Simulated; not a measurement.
Start of a relaxation of Ca₃TlRh:

```cif
data_structure
_symmetry_space_group_name_H-M 'P 1'
_symmetry_Int_Tables_number 1
_cell_length_a 3.8903
_cell_length_b 3.8903
_cell_length_c 8.8159
_cell_angle_alpha 90.000
_cell_angle_beta 90.000
_cell_angle_gamma 90.000
_cell_volume 133.42
loop_
_atom_site_label
_atom_site_type_symbol
_atom_site_fract_x
_atom_site_fract_y
_atom_site_fract_z
_atom_site_occupancy
Ca1 Ca 0.50000 0.00000 0.38047 1
Ca2 Ca 0.00000 0.50000 0.38047 1
Ca3 Ca 0.50000 0.50000 0.88332 1
Tl1 Tl 0.00000 0.00000 0.96328 1
Rh1 Rh 0.00000 0.00000 0.63884 1
```

All numbers below come from DFT PBE, scalar-relativistic, plane waves, PAW. Cutoff 420 eV, Gaussian smearing, Γ-centred meshes. Cell and atoms relax first on a coarse mesh, the cell is then made exact in the group found at 0.06 to 0.08 Å, and last on a converged mesh; the steps can't lower the symmetry of their start. No spin polarisation.

A guess keeps its type if space group and coordination stay and the shape of the cell changes little (axis ratios within about 15 %, angles within 6°); the volume may change.

Question: Does it keep its structure type, or change into something else?

Answer: It doesn't keep its type. The symmetry stays P4mm (No. 99). The volume per atom grows by 13.4 %, from 26.7 to 30.3 Å³. The shortest distance goes from 2.75 Å (Ca–Ca) to 2.66 Å (Tl–Rh). The ratio c/a of the conventional cell changes by a factor of 0.60. Counting neighbours within 15 % of an atom's shortest distance, the start has Ca 4/6, Rh 5, Tl 5 and the end Ca 2/12, Rh 5, Tl 1. In detail, at the end Ca on a site of symmetry 2mm has 2 Rh at 2.85 Å, 2 Tl at 3.38 Å, 4 Ca at 3.39 Å and 2 Ca at 3.77 Å; around Tl lie 1 Rh at 2.66 Å, 4 Ca at 3.38 Å and 4 Ca at 3.63 Å; Rh has 1 Tl at 2.66 Å, 4 Ca at 2.85 Å and 4 Ca at 3.66 Å; 1 more site not described.

```cif
data_structure
_symmetry_space_group_name_H-M 'P4mm'
_symmetry_Int_Tables_number 99
_cell_length_a 4.7973
_cell_length_b 4.7973
_cell_length_c 6.5763
_cell_angle_alpha 90.000
_cell_angle_beta 90.000
_cell_angle_gamma 90.000
_cell_volume 151.34
loop_
_atom_site_label
_atom_site_type_symbol
_atom_site_symmetry_multiplicity
_atom_site_Wyckoff_symbol
_atom_site_fract_x
_atom_site_fract_y
_atom_site_fract_z
_atom_site_occupancy
Ca1 Ca 2 c 0.50000 0.00000 0.38659 1
Ca2 Ca 1 b 0.50000 0.50000 0.82939 1
Tl1 Tl 1 a 0.00000 0.00000 0.02400 1
Rh1 Rh 1 a 0.00000 0.00000 0.61982 1
```

The last run used an 8×8×6 mesh (in the run's order of axes) for its 5-atom cell and Gaussian smearing of 0.10 eV. Spin–orbit coupling, which can matter for Tl, is left out. A structure relaxed within its symmetry needn't be a true minimum. Another cell of the same search, in P6_3/m, lies 150 meV/atom lower, so this cell isn't the stable form at this level.

In counts of neighbours, a slash parts the counts of unlike sites.

Wall time of the runs, where recorded: PBE single point (5 atoms), 66 s; PBE cell relaxation (3 runs, 5 to 10 atoms), 84 s to 5.7 min each. They ran on one thread of Intel Xeon at 2.7 GHz. Launch command: `dft run input.yaml --threads 1 --pin off --max-ram 2560MiB --backend cpu --events-out ev --progress --plain --runs-dir out`. This isn't a like-for-like benchmark. The hosts were shared, and the program was a development build.
